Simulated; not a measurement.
**CuSe (NiAs type): a single-point run**

Wanted: a converged single-point run for CuSe (NiAs type), and a check of what comes out. The structure is shown as the input types it.

Computed with an electronic-structure code (DFT PBE, scalar-relativistic, plane waves, PAW, unless a step's input says otherwise).

4 further runs of the same task are left out: 1 that didn't finish, 3 set aside as unsound or not needed. Runs told in other sessions of the task aren't counted.

## 1. The starting structure

It takes space group P6_3/mmc (No. 194, hexagonal). Conventional cell: a = 3.870 Å, b = 3.870 Å, c = 5.301 Å, α = 90.00°, β = 90.00°, γ = 120.00°. Around Cu (site symmetry -3m) lie 6 Se at 2.60 Å and 2 Cu at 2.65 Å. Se (site symmetry -6m2) has 6 Cu at 2.60 Å in its first shell of neighbours.

Structure file:

```cif
data_structure
_symmetry_space_group_name_H-M 'P6_3/mmc'
_symmetry_Int_Tables_number 194
_cell_length_a 3.8695
_cell_length_b 3.8695
_cell_length_c 5.3013
_cell_angle_alpha 90.000
_cell_angle_beta 90.000
_cell_angle_gamma 120.000
_cell_volume 68.74
loop_
_atom_site_label
_atom_site_type_symbol
_atom_site_symmetry_multiplicity
_atom_site_Wyckoff_symbol
_atom_site_fract_x
_atom_site_fract_y
_atom_site_fract_z
_atom_site_occupancy
Cu1 Cu 2 a 0.00000 0.00000 0.00000 1
Se1 Se 2 c 0.33333 0.66667 0.25000 1
```

## 2. The calculation

File input.yaml:

```yaml
crystal:
  lattice:
    - [3.869528921286, 2.886749853762e-11, 0.0]
    - [-1.934764460668, 3.351110346498, 0.0]
    - [0.0, 0.0, 5.3012887857]
  atoms:
    - { symbol: Cu, position: [0.0, 0.0, 0.0], spin: 1.0 }
    - { symbol: Cu, position: [0.0, 0.0, 0.5], spin: 1.0 }
    - { symbol: Se, position: [0.3333333333333, 0.6666666666667, 0.25] }
    - { symbol: Se, position: [0.6666666666667, 0.3333333333333, 0.75] }
basis:
  ecutwfc: 420
  ecutrho_ratio: 4
kpoints:
  mp_grid: { grid: [10, 10, 6] }
hamiltonian:
  xc: pbe
scf:
  occupations: { method: gaussian, width: 0.05 }
  convergence: { dr2_threshold: 1.0e-20 }
  max_iter: 75
output:
  forces: true
  stress: true
magnetization:
  spin_polarized: true
```

On the command line:

```bash
> dft run input.yaml --threads 2 --pin off --max-ram 2662MiB --backend cpu --events-out ev --progress --plain --runs-dir out
```

**Question.** How will this run end, and is anything wrong with its input?

The program finished normally, with warnings (seeded moment not kept). Its log warns: «the starting moments were not kept: the SCF closed with an absolute magnetisation of 7.5e-12 μB, where they sum to 2 μB in size (2 sites) ...»

Look at the input: scf.convergence.dr2_threshold is 1.0e-20. What could go wrong: threshold needlessly tight. Once met, so tight a threshold does no harm; it costs cycles.

The test: delete scf.convergence.dr2_threshold (the default then holds).

Of two timed runs behind this (inputs of 4 atoms), the shorter took 25 s of wall time and the longer 51 s, on 2 threads of Arm Neoverse V1. The hosts were shared, and the program was a development build.
